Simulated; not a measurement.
# Energy ranking of ScBSbP3 structures

Level of theory: DFT PBE, scalar-relativistic, plane waves, PAW. Settings: cutoff 420 eV, Γ-centred meshes spaced at most about 0.3 Å⁻¹, and about 0.25 Å⁻¹ or finer for metals (2π included), Gaussian smearing. No spin polarisation.

Energies over the elements count from the elements' standard structures at the same level, with no fitted energy shifts. The references include black phosphorus.

These are static total energies at zero pressure. The comparison covers the computed candidates alone. For metals, differences of a few meV/atom aren't resolved. Spin–orbit coupling, which can matter for Sb, is left out. The reference form of P is held partly by dispersion forces, which this level lacks.

Invented guesses were relaxed alike, and ends that match in structure were merged. ΔE counts from the first row. Coordination counts P atoms around B, Sb and Sc (those within 1.25 times the shortest such distance or 1.15 times the sum of covalent radii, 1.27 where that leaves under three; a plus sign parts nearer from farther groups; the shortest distance is added where it exceeds 1.18 times the sum of covalent radii). The ends were matched against large subsets of the Crystallography Open Database and the Materials Project, so a missing match doesn't prove that a structure is unreported.

```
#          reached from  type and space group  atoms  Å³/atom                               coordination  ΔE (meV/atom)  gap on mesh (eV)  in databases
1           random cell        P3m1 (No. 156)      6     21.7                            Sc 3, B 2, Sb 3              0              0.00      no match
2  YSiBRh3 type (P-6m2)       P-6m2 (No. 187)      6     18.5                Sc 12 from 3.6 Å, B 6, Sb 6            495              0.00      no match
3           random cell         Cmmm (No. 65)      6     23.4  Sc 2+2, B 2 from 2.9 Å, Sb 8+8 from 3.8 Å            610              0.00      no match
4           random cell         Pmmm (No. 47)      6     21.4                 Sc 4, B 8 from 3.4 Å, Sb 4            641              0.00      no match
5           random cell      P4/mmm (No. 123)      6     22.1    Sc 4, B 2 from 2.7 Å, Sb 8+8 from 3.7 Å            757              0.00      no match
6           random cell         Pmmm (No. 47)      6     27.7  Sc 2+8, B 4+2 from 3.7 Å, Sb 2 from 3.0 Å            766              0.00      no match
```

The lowest: Space group P3m1 (No. 156), trigonal, a = 3.985 Å, c = 9.469 Å. Around Sc lie 3 P at 2.61 Å and 3 Sb at 3.05 Å; B is surrounded by 2 P at 1.77–1.79 Å; Sb has 3 P at 2.79 Å and 3 Sc at 3.05 Å; P on its first site has 1 B at 1.79 Å and 3 Sc at 2.61 Å; P on its second site is surrounded by 1 B at 1.77 Å and 3 P at 2.55 Å; 1 more site not described. Its energy over the elements is +0.04 eV/atom. A positive value: parting into the elements would lower its energy. An observed structure of this formula, if there is one, may be missing.

```cif
data_structure
_symmetry_space_group_name_H-M 'P3m1'
_symmetry_Int_Tables_number 156
_cell_length_a 3.9847
_cell_length_b 3.9847
_cell_length_c 9.4687
_cell_angle_alpha 90.000
_cell_angle_beta 90.000
_cell_angle_gamma 120.000
_cell_volume 130.20
loop_
_atom_site_label
_atom_site_type_symbol
_atom_site_symmetry_multiplicity
_atom_site_Wyckoff_symbol
_atom_site_fract_x
_atom_site_fract_y
_atom_site_fract_z
_atom_site_occupancy
Sc1 Sc 1 b 0.33333 0.66667 0.16798 1
B1 B 1 a 0.00000 0.00000 0.48775 1
Sb1 Sb 1 c 0.66667 0.33333 0.95662 1
P1 P 1 a 0.00000 0.00000 0.29872 1
P2 P 1 a 0.00000 0.00000 0.67464 1
P3 P 1 b 0.33333 0.66667 0.79009 1
```

The second: Space group P-6m2 (No. 187), hexagonal, a = 6.452 Å, c = 3.086 Å. Around Sc lie 2 Sc at 3.09 Å; B is surrounded by 6 P at 2.15 Å; Sb is surrounded by 6 P at 2.71 Å and 2 Sb at 3.09 Å; P has 2 B at 2.15 Å, 2 P at 2.59 Å and 2 Sb at 2.71 Å. Counting P atoms around B, Sb and Sc, the first has Sc 3, B 2, Sb 3 and the second has Sc 12 from 3.6 Å, B 6, Sb 6. Cells relaxed within their symmetry can be saddle points.

```yaml
crystal:
  lattice:
    - [6.45165, 0.00000, 0.00000]
    - [-3.22582, 5.58729, 0.00000]
    - [0.00000, 0.00000, 3.08632]
  atoms:
    - { symbol: Sc, position: [0.00000, 0.00000, 0.00000] }
    - { symbol: B, position: [0.33333, 0.66667, 0.00000] }
    - { symbol: Sb, position: [0.66667, 0.33333, 0.00000] }
    - { symbol: P, position: [0.06615, 0.53308, 0.50000] }
    - { symbol: P, position: [0.46692, 0.53308, 0.50000] }
    - { symbol: P, position: [0.46692, 0.93385, 0.50000] }
```

Some structure types and database cells were kept out of the candidates from the start, so a known form may be missing.
